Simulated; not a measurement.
## Re, one cell by several methods

```
Re
1.0
     2.58033    0.00000    0.00000
     0.00000    2.58033    0.00000
     0.00000    0.00000    2.58033
Re
1
Direct
  0.00000 0.00000 0.00000
```

The cell was built from the sc type and relaxed in the same program, and has space group Pm-3m; it needn't be a known or the stable phase.

Spin polarisation is left out, and whether a magnetic state lies lower isn't shown here.

No spin–orbit coupling, which matters for the heavy atoms here.

All numbers are computed: DFT, r2SCAN, PAW with the program's default frozen-core files, scalar-relativistic; DFT, r2SCAN, all-electron LAPW, scalar-relativistic.

For PAW: a Γ-centred 12×12×12 k mesh, Fermi–Dirac smearing of 0.08 eV, cutoff 500 eV, no spin polarisation; the PAW files were made with PBE, and the program remakes their frozen cores for this functional. LAPW targets a basis error of 0.5 meV/atom. The runs share mesh, smearing and spin set-up. Plane-wave (PAW) pressures include the program's estimate of the Pulay term.

Stress and pressure are positive in compression.

Levels count from the Fermi level.

```json
{"quantity": "pressure (GPa)", "PAW": "-4.90", "LAPW": "-4.90"}
{"quantity": "highest filled level at X (eV)", "PAW": "-0.022", "LAPW": "-0.021"}
{"quantity": "lowest empty level at X (eV)", "PAW": "4.065", "LAPW": "4.063"}
{"quantity": "highest filled level at Γ (eV)", "PAW": "-5.672", "LAPW": "-5.670"}
{"quantity": "lowest empty level at Γ (eV)", "PAW": "3.684", "LAPW": "3.683"}
```

PAW's pressure differs from the LAPW value by about 0.01 GPa or less.

Run times: of two timed runs behind this, the shorter needed 6.2 s of wall time and the longer 20 s, on one thread of Intel Xeon Platinum 8175M (Skylake/Cascade Lake). Launch command: `dft run input.yaml --threads 1 --pin off --max-ram 2048MiB --backend cpu --events-out ev --progress --plain --runs-dir out`. The hosts were shared with other jobs. The program was a development build.
